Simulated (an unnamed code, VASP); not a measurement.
**One calculation of Co, two programs**

INCAR

```
SYSTEM = Co
  PREC = Accurate
  ENCUT = 520
  EDIFF = 1E-6
  ISMEAR = -1
  SIGMA = 0.1
  LREAL = .FALSE.
  LASPH = .TRUE.
  NELM = 80
  ALGO = Normal
  ISIF = 2
  LWAVE = .FALSE.
  LCHARG = .TRUE.
  GGA = RE
  LELF = .TRUE.
  LVHAR = .TRUE.
  NBANDS = 10
```

File KPOINTS:

```
regular mesh
0
G
  15 15 15
  0 0 0
```

File POSCAR:

```
Co
1.0
    2.2368331903      0.0000000000      0.0000000000
    0.0000000000      2.2368331903      0.0000000000
    0.0000000000      0.0000000000      2.2368331903
Co
1
Direct
    0.0000000000      0.0000000000      0.0000000000
```

Input for the unnamed code:

```yaml
crystal:
  lattice:
    - [2.2368331903, 0.0, 0.0]
    - [0.0, 2.2368331903, 0.0]
    - [0.0, 0.0, 2.2368331903]
  atoms:
    - { symbol: Co, position: [0.0, 0.0, 0.0] }
hamiltonian:
  xc: revpbe
  pseudopotentials:
    kind: paw
    paw:
      Co: "pseudopotentials/Co.paw"
basis:
  ecutwfc: 420
  fft_grid_basis: typed
kpoints:
  mp_grid: { grid: [15, 15, 15], shift: [0, 0, 0] }
magnetization:
  spin_polarized: false
scf:
  occupations: { method: fermi_dirac, width: 0.1 }
  lower_state_search: "off"
output:
  stress: true
```

Alike in both runs: task single point; functional revPBE; k mesh 15 × 15 × 15; occupations fermi-dirac, width 0.1 eV; no spin polarisation.

|  | VASP | unnamed code |
| --- | --- | --- |
| version | VASP 6.6.1 | unnamed code |
| potentials or method | VASP PAW PBE potentials, release 64 (Co) | plane waves (420 eV) with PAW, scalar-relativistic |
| plane-wave cutoff (eV) | 520 | 420 |
| valence electrons in the cell | 9 | 17 |

|  | VASP | unnamed code | unnamed code less VASP |
| --- | --- | --- | --- |
| pressure (GPa) | 16.1 | 17.3 | +1.13 |

The functional is the same, so the differences come from potentials, cutoffs and numerics. The two sets of potentials don't hold the same shells in valence.

Caveats: so large a pressure means that the cell lies far from this level's equilibrium, or that cutoff or potentials fall short (VASP); the potentials were made for another functional, which shifts forces and pressure (VASP); the run has no spin polarisation. Spin polarisation is off, so any magnetic state and its effect on volume and gap are missing.

How long it took:

- unnamed code: 1.1 s of wall time on 2 threads of an Arm Neoverse N1.

Each time is that of a single run on a host shared with other jobs, which can slow it. A time includes anything else that the run computed. The unnamed code was a development build. These times show the scale of the cost.
